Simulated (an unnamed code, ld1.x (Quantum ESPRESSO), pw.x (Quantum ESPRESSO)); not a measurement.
**rubidium: does the TM potential hold in the solid?**

rubidium (Rb), norm-conserving Troullier–Martins (Kleinman–Bylander form), made with ld1.x (Quantum ESPRESSO) 7.5 (PBE, scalar-relativistic). Core [Kr], reference 5s1 5p0. Waves: 5s (bound): rc 4.15 bohr; 5p (bound, empty): rc 4.15 bohr; 4d channel at -0.15 Ry: rc 4.20 bohr. Local part: all-electron potential smoothed inside 3.65 bohr (lloc = -1). Core correction: a·sin(br)/r model core, default radius (core density twice the valence density).

Crystal test: bcc Rb in pw.x 7.5, no spin, 8³ k-points, Fermi–Dirac smearing 0.01 Ry, cutoffs 50/200 Ry. The reference is all-electron LAPW (unnamed code) with the same functional, mesh and smearing; V0 and B0 come from Birch–Murnaghan fits to the pressures at five volumes. Errors are pseudo minus all-electron; Δ is the rms difference of the E(V) curves that follow from these fits, minima aligned, over ±6 % about the mean V0. Mesh and smearing are coarse, so the numbers serve the comparison and aren't converged zero-temperature values; the lattice is a test structure that the element need not adopt.

```json
{"V (Å³/atom)": "87.211", "P all-electron (GPa)": "0.15", "P pseudo (GPa)": "0.07"}
{"V (Å³/atom)": "89.506", "P all-electron (GPa)": "0.07", "P pseudo (GPa)": "-0.00"}
{"V (Å³/atom)": "91.801", "P all-electron (GPa)": "-0.00", "P pseudo (GPa)": "-0.07"}
{"V (Å³/atom)": "94.096", "P all-electron (GPa)": "-0.07", "P pseudo (GPa)": "-0.13"}
{"V (Å³/atom)": "96.391", "P all-electron (GPa)": "-0.12", "P pseudo (GPa)": "-0.18"}
```

All-electron: a0 = 5.681 Å (V0 = 91.67 Å³/atom), B0 = 2.7 GPa.

Pseudopotential: mean pressure error (GPa): -0.07; a0 (Å): 5.634; a0 error (%): -0.83; B0 error (%): +0.6; Δ (meV/atom): 1.3. This is a poor potential for the solid. The logarithmic derivative shows an extra or strongly shifted pseudo pole above the reference energy (s near 0.71 Ry, p near 1.77 Ry).

At the middle volume, how do free energy and pressure move when the wave cutoff is lowered (ecutrho kept at four times it)?

| cutoff (Ry) | shift of F (meV/atom) | shift of P (GPa) |
| --- | --- | --- |
| 22 | +0.1 | +0.00 |
| 30 | +0.0 | +0.00 |
| 40 | +0.0 | +0.00 |

Input at the middle volume:

```
&control
  calculation='scf', prefix='x', pseudo_dir='./', outdir='./tmp', tstress=.true., disk_io='none'
/
&system
  ibrav=0, nat=1, ntyp=1, ecutwfc=50, ecutrho=200, nbnd=7,
  occupations='smearing', smearing='fd', degauss=0.01
/
&electrons
  conv_thr=1e-09, mixing_beta=0.4, electron_maxstep=70
/
ATOMIC_SPECIES
Rb 1.0 Rb.UPF
CELL_PARAMETERS angstrom
  -2.84181503 2.84181503 2.84181503
  2.84181503 -2.84181503 2.84181503
  2.84181503 2.84181503 -2.84181503
ATOMIC_POSITIONS crystal
Rb 0.0000 0.0000 0.0000
K_POINTS automatic
8 8 8 0 0 0
```

```bash
pw.x < Rb.scf.in > Rb.scf.out
```

Lines of the output:

```
Message from routine setup:
     using ibrav=0 with symmetry is DISCOURAGED, use correct ibrav instead
     lattice parameter (alat)  =       9.3015  a.u.
     unit-cell volume          =     619.5039 (a.u.)^3
     number of electrons       =         1.00
     number of Kohn-Sham states=            7
     kinetic-energy cutoff     =      50.0000  Ry
     charge density cutoff     =     200.0000  Ry
     scf convergence threshold =      1.0E-09
     Exchange-correlation= PBE
     number of k points=    29  Fermi-Dirac smearing, width (Ry)=  0.0100
     iteration #  1     ecut=    50.00 Ry     beta= 0.40
     total energy              =      -0.86167209 Ry
     estimated scf accuracy    <       0.00051630 Ry
     iteration #  2     ecut=    50.00 Ry     beta= 0.40
     total energy              =      -0.86172464 Ry
     estimated scf accuracy    <       0.00019289 Ry
     iteration #  3     ecut=    50.00 Ry     beta= 0.40
     total energy              =      -0.86173011 Ry
     estimated scf accuracy    <       0.00000006 Ry
     iteration #  4     ecut=    50.00 Ry     beta= 0.40
     total energy              =      -0.86173054 Ry
     estimated scf accuracy    <       0.00000002 Ry
     iteration #  5     ecut=    50.00 Ry     beta= 0.40
     the Fermi energy is    -0.4488 ev
!    total energy              =      -0.86173054 Ry
     estimated scf accuracy    <          8.1E-10 Ry
     smearing contrib. (-TS)   =      -0.00420618 Ry
     The total energy is F=E-TS. E is the sum of the following terms:
     one-electron contribution =       0.24930629 Ry
     hartree contribution      =       0.00164432 Ry
     xc contribution           =      -0.76964233 Ry
     ewald contribution        =      -0.33883265 Ry
     convergence has been achieved in   5 iterations
          total   stress  (Ry/bohr**3)                   (kbar)     P=       -0.68
     Message from routine punch:
     Nothing written, as per user request (disk_io='none')
```

The run at the middle volume (29 k-points, 5 iterations) took about 9.5 s on one core of a shared host (Neoverse-V2, 192 threads, 1485 GiB, load 115).
